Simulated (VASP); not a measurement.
# InP: convergence, band structure

InP, F-43m (no. 216), 2 atoms in the cell. LAK; PAW potentials In_d, P (PBE set). VASP 6.6.1.

Wanted: band energies at the path's corners within 0.02 eV; smallest gap over path and mesh within 0.01 eV.

What the run is for: bands; Route: KPOINTS_OPT.

Caution: the series after EDIFF ran at its loose choice, so their scatter is partly unfinished convergence.

Band energies at the path's corners: the two highest filled and two next bands alone, counted from the valence top.

POSCAR:
```
InP
1.0
    0.0000000000      2.9305000000      2.9305000000
    2.9305000000      0.0000000000      2.9305000000
    2.9305000000      2.9305000000      0.0000000000
In P
1 1
Direct
    0.0000000000      0.0000000000      0.0000000000
    0.7500000000      0.7500000000      0.7500000000
```

The series start from Plane-wave cutoff (eV): 290; k-point mesh: 5 × 5 × 5; Electronic threshold (eV): 1e-6; Precision mode (PREC): Accurate; Bands in all (NBANDS): 21; Aspherical gradient terms in the spheres (LASPH): yes. Each series keeps the choices made before it, and each single choice may use up half of a tolerance.

## Plane-wave cutoff (eV)

| Plane-wave cutoff (eV) | Band energies at the path's corners, largest deviation (eV) | Smallest gap over path and mesh (eV) | Time (s) |
|---|---|---|---|
| 200 | 0.039 | 1.706 | 45 |
| 260 | 0.007 | 1.712 | 48 |
| 290 | 0.005 | 1.713 | 50 |
| 330 | 0.003 | 1.715 | 100 |
| 410 | 0.001 | 1.718 | 119 |
| 510 (reference) | 0.000 | 1.718 | 104 |

Chosen: 330, the loosest value from which every tighter one stays within half of the tolerance.

## k-point mesh

| k-point mesh | Band energies at the path's corners, largest deviation (eV) | Smallest gap over path and mesh (eV) | Time (s) |
|---|---|---|---|
| 2 × 2 × 2 | 0.427 | 1.536 | 88 |
| 3 × 3 × 3 | 0.117 | 1.673 | 88 |
| 4 × 4 × 4 | 0.037 | 1.705 | 99 |
| 5 × 5 × 5 | 0.012 | 1.715 | 100 |
| 7 × 7 × 7 | 0.001 | 1.719 | 119 |
| 8 × 8 × 8 (reference) | 0.000 | 1.720 | 159 |

Chosen: 7 × 7 × 7.

## Electronic threshold (eV)

| Electronic threshold (eV) | Band energies at the path's corners, largest deviation (eV) | Smallest gap over path and mesh (eV) | Time (s) |
|---|---|---|---|
| 0.001 | 0.010 | 1.714 | 56 |
| 0.0001 | 0.007 | 1.716 | 60 |
| 1e-5 | 0.001 | 1.719 | 84 |
| 1e-6 | 0.000 | 1.719 | 79 |
| 1e-7 (reference) | 0.000 | 1.719 | 98 |

Chosen: 0.0001.

## Precision mode (PREC)

| Precision mode (PREC) | Band energies at the path's corners, largest deviation (eV) | Smallest gap over path and mesh (eV) | Time (s) |
|---|---|---|---|
| SingleN | 0.065 | 1.651 | 26 |
| Normal | 0.005 | 1.718 | 22 |
| Accurate (reference) | 0.000 | 1.716 | 60 |

Chosen: Normal.

## Bands in all (NBANDS)

| Bands in all (NBANDS) | Band energies at the path's corners, largest deviation (eV) | Smallest gap over path and mesh (eV) | Time (s) |
|---|---|---|---|
| 11 | 0.009 | 1.714 | 16 |
| 12 | 0.008 | 1.716 | 19 |
| 13 | 0.006 | 1.717 | 18 |
| 15 | 0.007 | 1.718 | 19 |
| 21 | 0.007 | 1.718 | 22 |
| 31 (reference) | 0.000 | 1.721 | 40 |

Chosen: 13.

All of these runs have EDIFF = 0.0001, as chosen above, so part of the differences may be unfinished self-consistency or another electronic state.

## Aspherical gradient terms in the spheres (LASPH)

| Aspherical gradient terms in the spheres (LASPH) | Band energies at the path's corners, largest deviation (eV) | Smallest gap over path and mesh (eV) | Time (s) |
|---|---|---|---|
| no | 0.004 | 1.718 | 15 |
| yes (reference) | 0.000 | 1.717 | 18 |

Chosen: no.

## All choices together

| Input | Band energies at the path's corners, largest deviation (eV) | Smallest gap over path and mesh (eV) | Time (s) |
|---|---|---|---|
| the program's defaults (naive) | 0.043 | 1.694 | 10 |
| chosen settings | 0.011 | 1.718 | 15 |
| reference settings throughout | 0.000 | 1.722 | 419 |

The tolerance is met.

## The input

INCAR:
```
SYSTEM = InP
METAGGA  = LAK            ! meta-GGA
ISMEAR   = 0              ! smearing method
SIGMA    = 0.03           ! smearing width, eV
LWAVE    = .FALSE.        ! write WAVECAR
LCHARG   = .FALSE.        ! write CHGCAR
NBANDS   = 13             ! bands
PREC     = Normal         ! precision mode
LASPH    = .FALSE.        ! aspherical terms in the spheres
LREAL    = .FALSE.        ! projectors in reciprocal space
ALGO     = Normal         ! electronic algorithm
EDIFF    = 1E-4           ! SCF threshold, eV
NELM     = 120            ! most SCF steps
GGA_COMPAT= .FALSE.      
ENCUT    = 330            ! plane-wave cutoff, eV
EFERMI   = MIDGAP       
LMIXTAU  = .TRUE.        
```

KPOINTS:
```
Automatic mesh
0
Gamma
  7 7 7
  0 0 0
```

KPOINTS_OPT:
```
path GXWKGLUWLK,UX
5
line-mode
reciprocal
 0.0000000000  0.0000000000  0.0000000000  G
 0.5000000000  0.0000000000  0.5000000000  X

 0.5000000000  0.0000000000  0.5000000000  X
 0.5000000000  0.2500000000  0.7500000000  W

 0.5000000000  0.2500000000  0.7500000000  W
 0.3750000000  0.3750000000  0.7500000000  K

 0.3750000000  0.3750000000  0.7500000000  K
 0.0000000000  0.0000000000  0.0000000000  G

 0.0000000000  0.0000000000  0.0000000000  G
 0.5000000000  0.5000000000  0.5000000000  L

 0.5000000000  0.5000000000  0.5000000000  L
 0.6250000000  0.2500000000  0.6250000000  U

 0.6250000000  0.2500000000  0.6250000000  U
 0.5000000000  0.2500000000  0.7500000000  W

 0.5000000000  0.2500000000  0.7500000000  W
 0.5000000000  0.5000000000  0.5000000000  L

 0.5000000000  0.5000000000  0.5000000000  L
 0.3750000000  0.3750000000  0.7500000000  K

 0.6250000000  0.2500000000  0.6250000000  U
 0.5000000000  0.0000000000  0.5000000000  X
```

Commands:
```
cat potpaw_PBE.64/In_d/POTCAR potpaw_PBE.64/P/POTCAR > POTCAR
mpirun -np 1 vasp_std > vasp.out
```

Limits: 5 points a segment give these numbers, but are too few to draw the bands.

The chosen input took VASP 6.6.1 15 s on 1 core (Intel Xeon 6975P-C (Granite Rapids)), a shared host.

## An input that fails: damping step far too long

It ends without the result that was asked for.

Changes against the starting input:
```
- ALGO = Normal
- NELM = 120
+ ALGO = Damped
+ NELM = 55
+ TIME = 4.0
```
